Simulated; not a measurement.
## Run, NiAgO₂

The input, for the program (plane waves, PAW):

```yaml
crystal:
  lattice:
    - [2.96760239, -1.71334556, 6.13404003]
    - [-1.4838012, 2.57002336, 0.0]
    - [2.96760239, 1.71334556, -6.13404003]
  atoms:
    - { symbol: Ni, position: [0.0, 0.0, 0.5], spin: 2, spin_axis: [0.18915, 0.93566, 0.29793] }
    - { symbol: Ni, position: [0.5, 0.0, 0.0], spin: 2, spin_axis: [0.18915, 0.93566, 0.29793] }
    - { symbol: O, position: [0.2238, 0.2238, 0.8881] }
    - { symbol: O, position: [0.7238, 0.2238, 0.3881] }
    - { symbol: O, position: [0.2762, 0.7762, 0.6119] }
    - { symbol: O, position: [0.7762, 0.7762, 0.1119] }
    - { symbol: Ag, position: [0.0, 0.0, 0.0] }
    - { symbol: Ag, position: [0.5, 0.0, 0.5] }
kpoints:
  mp_grid: { grid: [4, 7, 4], shift: [0.5, 0.0, 0.0] }
  band_path:
    path:
      - [0.85933906, -0.3593393, 0.49999958]
      - [0.49999984, 4.2e-07, 0.49999953]
      - [0.0, 0.0, 0.0]
      - [0.67966932, -0.33983466, 0.67966932]
    npoints: 17
magnetization:
  noncollinear: true
  spin_orbit: true
scf:
  occupations: { method: fermi_dirac, width: 0.0448 }
  lower_state_search: "off"
  max_iter: 200
hamiltonian:
  pseudopotentials: { kind: paw_fr }
  xc: pbesol
total_charge: 1
basis:
  ecutwfc: 420
  fft_grid_basis: typed
output:
  forces: true
  stress: true
  eigenvalues: true
  bader: true
  populations: true
  elf: true
  write_potential: true
  volumetric_format: npy
  dos:
    e_range: [-12, 8]
    de: 0.05
    projected: { site_lists: { Ag: [Ag], Ni: [Ni], O: [O] } }
    method: { smearing: { sigma: 0.1, scheme: gaussian } }
checkpoint:
  read: saved_state
```

The run starts from an earlier solution of this cell. No atom carries over 0.3 μB, and the net moment is 0.55 μB a cell; the state need not be the lowest.

Output (shortened):

```
SCF iter   1: F=—  Δρ=3.32e-2  dr2=7.34e-2  dr2_m=5.76e-2  |M|=5.47e-1 ∫|m|=6.03e-1 μB mc-row=2.4e-4
SCF iter   2: F=—  Δρ=2.30e-2  dr2=3.31e-2  dr2_m=6.50e-5  |M|=5.42e-1 ∫|m|=6.01e-1 μB mc-row=0.0e0  defer=10
SCF iter   3: F=—  Δρ=1.63e-2  dr2=1.58e-2  dr2_m=2.63e-5  |M|=5.43e-1 ∫|m|=6.01e-1 μB mc-row=0.0e0  defer=10
SCF iter   4: F=—  Δρ=3.41e-3  dr2=2.60e-3  dr2_m=3.74e-5  |M|=5.38e-1 ∫|m|=5.97e-1 μB mc-row=0.0e0  defer=12
SCF iter   5: F=—  Δρ=5.94e-4  dr2=2.56e-4  dr2_m=1.06e-5  |M|=5.39e-1 ∫|m|=5.99e-1 μB mc-row=0.0e0  defer=12
SCF iter   6: F=—  Δρ=2.99e-4  dr2=5.68e-5  dr2_m=1.10e-6  |M|=5.40e-1 ∫|m|=6.00e-1 μB mc-row=0.0e0  defer=12
SCF iter   7: F=—  Δρ=2.01e-4  dr2=1.87e-5  dr2_m=4.90e-7  |M|=5.40e-1 ∫|m|=6.00e-1 μB mc-row=0.0e0  defer=12
SCF iter   8: F=—  Δρ=9.23e-5  dr2=6.70e-6  dr2_m=2.42e-7  |M|=5.40e-1 ∫|m|=6.00e-1 μB mc-row=0.0e0  defer=12
SCF iter   9: F=—  Δρ=6.26e-5  dr2=2.46e-6  dr2_m=2.26e-7  |M|=5.40e-1 ∫|m|=6.01e-1 μB mc-row=0.0e0  defer=12
SCF iter  10: F=—  Δρ=3.18e-5  dr2=8.82e-7  dr2_m=2.01e-7  |M|=5.41e-1 ∫|m|=6.01e-1 μB mc-row=0.0e0  defer=12
SCF iter  11: F=—  Δρ=3.56e-5  dr2=3.29e-7  dr2_m=3.10e-7  |M|=5.41e-1 ∫|m|=6.01e-1 μB mc-row=0.0e0  defer=12
SCF iter  12: F=—  Δρ=5.68e-5  dr2=1.22e-6  dr2_m=7.39e-7  |M|=5.42e-1 ∫|m|=6.02e-1 μB mc-row=0.0e0  defer=12
SCF iter  13: F=—  Δρ=5.62e-5  dr2=2.23e-6  dr2_m=6.65e-7  |M|=5.43e-1 ∫|m|=6.03e-1 μB mc-row=0.0e0  defer=12
SCF iter  14: F=—  Δρ=3.80e-5  dr2=1.27e-6  dr2_m=2.29e-7  |M|=5.45e-1 ∫|m|=6.06e-1 μB mc-row=0.0e0  defer=12
SCF iter  15: F=—  Δρ=4.67e-5  dr2=1.75e-6  dr2_m=8.74e-8  |M|=5.47e-1 ∫|m|=6.09e-1 μB mc-row=0.0e0  defer=12
SCF iter  16: F=—  Δρ=2.21e-5  dr2=3.69e-7  dr2_m=2.77e-8  |M|=5.51e-1 ∫|m|=6.13e-1 μB mc-row=0.0e0  defer=12
SCF iter  17: F=—  Δρ=1.13e-5  dr2=1.11e-7  dr2_m=2.53e-8  |M|=5.52e-1 ∫|m|=6.14e-1 μB mc-row=0.0e0  defer=12
SCF iter  18: F=-28909.6039 eV  Δρ=1.03e-5  dr2=8.67e-8  dr2_m=2.48e-8  |M|=5.52e-1 ∫|m|=6.14e-1 μB mc-row=0.0e0
Magnetization: |M| = 0.5518 μB,  M = (+0.1060, +0.5182, +0.1571) μB
Absolute magnetization: 0.6139 μB (∫|m|, with the PAW one-centre terms)
  site 0: m = (+0.0452, +0.2208, +0.0670) μB, |m| = 0.2351 μB  (R = 0.82 Å)
  site 1: m = (+0.0452, +0.2208, +0.0670) μB, |m| = 0.2351 μB  (R = 0.82 Å)
  site 2: m = (+0.0029, +0.0142, +0.0043) μB, |m| = 0.0151 μB  (R = 0.82 Å)
  site 3: m = (+0.0029, +0.0142, +0.0043) μB, |m| = 0.0151 μB  (R = 0.82 Å)
  site 4: m = (+0.0029, +0.0142, +0.0043) μB, |m| = 0.0151 μB  (R = 0.82 Å)
  site 5: m = (+0.0029, +0.0142, +0.0043) μB, |m| = 0.0151 μB  (R = 0.82 Å)
  site 6: m = (-0.0022, -0.0105, -0.0031) μB, |m| = 0.0112 μB  (R = 0.85 Å)
  site 7: m = (-0.0022, -0.0105, -0.0031) μB, |m| = 0.0112 μB  (R = 0.85 Å)
Free energy (F): -28909.6039 eV
Harris-Foulkes:  -28909.6039 eV  (|F-HF|=7.84e-8)
Internal energy: -28909.5755 eV  (E = F + TS)
E sigma→0 (E₀):  -28909.5897 eV
Entropy (-TS):   -0.0285 eV (-3.558 meV/atom)
Fermi energy:    11.7873 eV
--- Forces (eV/Å), atoms counted from 1 ---
  atom   1  Ni     0.0000     0.0000     0.0000
  atom   2  Ni     0.0000     0.0000     0.0000
  atom   3  O      0.0070     0.0047     1.2747
  atom   4  O      0.0070     0.0047     1.2747
  atom   5  O     -0.0070    -0.0047    -1.2747
  atom   6  O     -0.0070    -0.0047    -1.2747
  atom   7  Ag     0.0000     0.0000     0.0000
  atom   8  Ag     0.0000     0.0000     0.0000
--- Stress (GPa, compression-positive) ---
      -12.5027      -0.0706      -0.0383
       -0.0706     -12.4634      -0.0248
       -0.0382      -0.0247      -9.9171
  P = ⅓ Tr σ = -11.6277 GPa (-116.277 kbar)
--- Bader charges: 8 sites ---
  site symbol  charge [e]  shift [e]  m_x [muB]  m_y [muB]  m_z [muB]
     0     Ni      1.3781     0.0088     0.0461     0.2251     0.0684
     1     Ni      1.3781     0.0088     0.0461     0.2251     0.0684
     2      O     -0.7731     0.0045     0.0034     0.0165     0.0050
     3      O     -0.7731     0.0045     0.0034     0.0165     0.0050
     4      O     -0.7731     0.0045     0.0034     0.0165     0.0050
     5      O     -0.7731     0.0045     0.0034     0.0165     0.0050
     6     Ag      0.6681     0.0002     0.0001     0.0010     0.0003
     7     Ag      0.6681     0.0002     0.0001     0.0010     0.0003
```

Origin: a known structure type with other elements, at an estimated volume, so it need not be a known compound. Caveats: the SCF threshold is loose for a stress; the k mesh is coarse if the cell is a metal; charged cell with a uniform background.

Timing: the run behind this (8 atoms in its input) took 97 s of wall time on 4 threads (processor not recorded). The program was a development build.
